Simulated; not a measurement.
**YbN: a sweep of one setting**

```xyz
2
Lattice="0.0000 2.4005 2.4005 2.4005 0.0000 2.4005 2.4005 2.4005 0.0000" Properties=species:S:1:pos:R:3 pbc="T T T"
Yb    0.0000    0.0000    0.0000
N     2.4005    2.4005    2.4005
```

Atom numbers follow the list: Yb1, N2.

The cell was built from the rocksalt type and relaxed in the same program, and has space group Fm-3m; it needn't be a known or the stable phase.

Where the f shell is localised, expect the real compound to differ from this run without U.

Spin–orbit coupling is left out, though it moves levels of the heavy atoms by tenths of an eV or more.

Level of theory: DFT, PBE, all-electron LAPW, scalar-relativistic.

Sampling and basis: a Γ-centred 14×14×14 k mesh, Fermi–Dirac smearing of 0.08 eV, basis error target 0.25 meV/atom, no spin polarisation. One setting is then changed at a time.

```csv
basis error target (meV/atom),free energy less the base's (meV/atom),P (GPa),cutoff chosen (eV)
0.25 (base),0.0,0.03,380
3,?,0.03,293
10,1.4,0.03,254
30,?,0.05,220
0.1,0.0,0.03,414
```

(1) What belongs in the row "30", column "free energy less the base's (meV/atom)"?

(2) What belongs in the row "3", column "free energy less the base's (meV/atom)"?

Results:

(1) 4.4.

(2) 0.4.

Time and hardware: 5 timed runs behind this (inputs of 2 atoms) needed 22 to 56 s of wall time each (median 28 s), on one thread of Arm Neoverse V2. Launch command: `dft run input.yaml --threads 1 --pin off --max-ram 2048MiB --backend cpu --events-out ev --progress --plain --runs-dir out`. The hosts were shared with other jobs. The program was a development build.
